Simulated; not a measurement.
All numbers below come from DFT PBE, scalar-relativistic, plane waves, PAW. Settings: cutoff 420 eV, Γ-centred meshes spaced at most about 0.3 Å⁻¹, and about 0.25 Å⁻¹ or finer for metals (2π included), Gaussian smearing. No spin polarisation.

All energies are static (0 K, no zero-point motion).

Two forms of Ga5SiTe2 were relaxed alike.

A.

```
Ga Si Te
1.0
     6.00626    0.00000    0.00000
     0.00000    6.00626    0.00000
     0.00000    0.00000    6.09700
Ga Si Te
5 1 2
Cartesian
  4.5176 1.4887 4.8239
  3.0031 3.0031 0.0000
  1.4887 1.4887 1.2731
  1.4887 4.5176 4.8239
  4.5176 4.5176 1.2731
  0.0000 0.0000 0.0000
  3.0031 0.0000 3.0485
  0.0000 3.0031 3.0485
```

B.

```
Ga Si Te
1.0
    -5.74344    5.74344    2.83381
     5.74344   -5.74344    2.83381
     5.74344    5.74344   -2.83381
Ga Si Te
10 2 4
Direct
  0.07138 0.19705 0.26842
  0.69705 0.57138 0.26842
  0.92862 0.80295 0.73158
  0.30295 0.42862 0.73158
  0.42862 0.69705 0.12567
  0.80295 0.07138 0.87433
  0.25000 0.75000 0.50000
  0.75000 0.25000 0.50000
  0.57138 0.30295 0.87433
  0.19705 0.92862 0.12567
  0.25000 0.25000 0.00000
  0.75000 0.75000 0.00000
  0.83414 0.33414 0.16829
  0.16586 0.66586 0.83171
  0.66586 0.83414 0.50000
  0.33414 0.16586 0.50000
```

**Question.** Which would you expect to be lower, and how large is the difference?

**Answer.** A is lower, by 152 meV/atom. A has space group P-42m (No. 111), 27.5 Å³/atom and no gap on its mesh; B has space group I4/mcm (No. 140), 23.4 Å³/atom and no gap. Counting Si or Te atoms around Ga (for each partner element, those within 1.25 times its shortest distance or 1.15 times the sum of covalent radii, where it is the nearest in units of that sum or under 1.3; the shortest distance is added where it exceeds 1.18 times the sum of covalent radii; a slash parts the counts of unlike sites), A has Ga 3/8 from 4.3 Å and B has Ga 4/6. The lower one is the more open, so pressure narrows the difference. In A, Ga on a site of symmetry m is surrounded by 1 Si at 2.46 Å, 1 Ga at 2.49 Å and 2 Te at 2.77 Å; around Si lie 4 Ga at 2.46 Å; Te has 4 Ga at 2.77 Å; 1 more site not described. In B, Ga on a site of symmetry m is surrounded by 2 Si at 2.79 Å, 2 Te at 3.04–3.15 Å, 6 Ga at 3.27–3.49 Å and 2 Te at 3.42 Å; Si has 8 Ga at 2.79 Å and 2 Si at 2.83 Å; Te has 6 Ga at 3.04–3.15 Å and 4 Ga at 3.42 Å; 1 more site not described. Both come from invented guesses.

These runs have no spin–orbit coupling, which can matter for Te. In P-42m an odd number of electrons in the primitive cell allows no gap without spin; a larger cell or a magnetic state could open one. Cells relaxed within their symmetry can be saddle points.
